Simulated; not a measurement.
input.yaml

```yaml
crystal:
  lattice:
    - [-2.1419967562, 2.6034702978, 1.9090938965]
    - [2.6034702978, -2.1419967562, 1.9090938965]
    - [4.3417596974, 4.3417596974, -1.0639042597]
  atoms:
    - { symbol: La, position: [0.0414961507, 0.9585038493, 0.0] }
    - { symbol: La, position: [0.7085038493, 0.2914961507, 0.5] }
hamiltonian:
  xc: blyp
  pseudopotentials:
    kind: paw
    paw:
      La: "pseudopotentials/La.paw"
basis:
  ecutwfc: 420
  fft_grid_basis: typed
kpoints:
  mp_grid: { grid: [11, 11, 6], shift: [0, 0, 0] }
magnetization:
  spin_polarized: false
scf:
  occupations: { method: fermi_dirac, width: 0.1 }
  lower_state_search: "off"
output:
  stress: true
```

Output

```
Engine: dft, aarch64-unknown-linux-gnu
Pseudopotentials: kind: paw
Pseudopotential: La, paw, valence charge 11, recommended cutoff 420 eV (normal) 
Functional definition: BLYP
  parameter beta = 0.0042
  parameter a = 0.04918
  parameter b = 0.132
  parameter c = 0.2533
  parameter d = 0.349
  exchange = b88_x(beta = beta)
  correlation = lyp_c(a = a, b = b, c = c, d = d)
Crystal: 2 atoms, lattice volume = 80.999 Å³
Basis set: ecut = 420 eV, 1593 PW (Γ), exchange–correlation on 54×54×90 points (8 copies of the dense FFT grid, shifted against one another)
Bands: 15, of which v1, the nominal top of the filled ones, is band 11 counted from 1 (10 counted from 0)
Symmetry: 4 space group operations
Space group: C2/c (ITA 15), of the structure as read, at distance tolerance 4.3e-5 Å
k-points: 204 of 726
Non-local potential: La, projectors of the file, l = 0: 3, l = 1: 2, l = 2: 2, l = 3: 3
PAW form: soft (Blöchl's): semilocal exchange-correlation on the pseudo side does not see the compensation charge
PAW frozen core: La, regenerated for the run's functional, and the local potential with it (the file was generated under x = pbe(κ = 0.804, μ = 0.2195149727645171), c = pbe(β = 0.06672455060314922))
PAW one-centre angular grid: La, 590 points (default); XC on 64 Gauss nodes
Initial density: superposition of atomic densities (neutral atoms: chi_scale 0, normalization atom), corrected by the library's trained network
Initial wavefunctions: pseudopotential atomic-orbital guess
Functional: x = b88, c = lyp
SCF iter   1: F=—  HF=-12537.938457 eV  |F-HF|=—  |Δ(HF+E_count)|=         —  Δρ=4.02e-3  dr2=1.84e-2  ethr=1.77e-3  ⟨swp⟩=5.4  Hψ=16039  notcnv=0
SCF iter   2: F=—  HF=-12537.939253 eV  |F-HF|=—  |Δ(HF+E_count)|=   7.96e-4  Δρ=2.08e-3  dr2=4.88e-3  ethr=8.38e-5  ⟨swp⟩=3.5  Hψ=8082  notcnv=0
SCF iter   3: F=—  HF=-12537.942006 eV  |F-HF|=—  |Δ(HF+E_count)|=   2.75e-3  Δρ=7.45e-4  dr2=6.50e-4  ethr=2.22e-5  ⟨swp⟩=3.7  Hψ=6073  notcnv=0
SCF iter   4: F=—  HF=-12537.942465 eV  |F-HF|=—  |Δ(HF+E_count)|=   4.60e-4  Δρ=1.11e-4  dr2=5.78e-6  ethr=2.95e-6  ⟨swp⟩=2.0  Hψ=5049  notcnv=0
SCF iter   5: F=—  HF=-12537.942476 eV  |F-HF|=—  |Δ(HF+E_count)|=   1.03e-5  Δρ=2.54e-5  dr2=6.63e-7  ethr=2.63e-8  ⟨swp⟩=2.7  Hψ=5937  notcnv=0
SCF iter   6: F=-12537.942477 eV  HF=-12537.942477 eV  |F-HF|=5.08e-8  |Δ(HF+E_count)|=   8.38e-7  Δρ=5.68e-6  dr2=2.39e-8  ethr=4.55e-10  ⟨swp⟩=5.3  Hψ=12068  notcnv=0
SCF 1 converged in 6 iterations: F = -12537.942477 eV  dr2 = 2.39e-8
SCF converged after 6 iterations
Free energy (F): -12537.942477 eV
Harris-Foulkes:  -12537.942477 eV  (|F-HF|=5.08e-8)
Internal energy: -12537.803054 eV  (E = F + TS)
E sigma→0 (E₀):  -12537.872765 eV
Entropy (-TS):   -0.139422 eV (-69.711 meV/atom)
Fermi energy:    10.471571 eV
--- Per-component energies (eV) ---
  E_band       = -106.572643
  E_kinetic    = 383.653035
  E_local      = -729.437900  (includes V_loc(G=0)·N_el)
  E_nonlocal   = 189.694880
  E_hartree    = 230.737946
  E_xc         = -271.461393
  E_vxc        = -286.427290  (∫ρ·V_xc dr)
  E_paw        = -10875.863486  (= ΣΔE_a)
  E_vpaw       = -125.531603  (= ΣTr[D̂ρ^β])
  E_aug_tail   = -0.000000  (compensation charges beyond the density's cutoff)
  E_ewald      = -1465.301835
  E_core_change = 0.175699  (= ΣΔE_core)
  E_smearing   = -0.139422  (= −TS)
  E_closure    = -0.000000  (closes the sum)
  Σ components = -12537.942477   (vs F -12537.942477, Δ=0.00e0)
--- Stress (GPa, compression-positive) ---
        0.027985      -0.024758       0.022915
       -0.024758       0.027985       0.022915
        0.022915       0.022915       0.046968
  P = ⅓ Tr σ = 0.0343 GPa (0.343 kbar)
```

Cost: the BLYP equation of state behind this (2 atoms in its input) took 7.3 s of wall time on 2 threads (processor not recorded). The program was a development build.
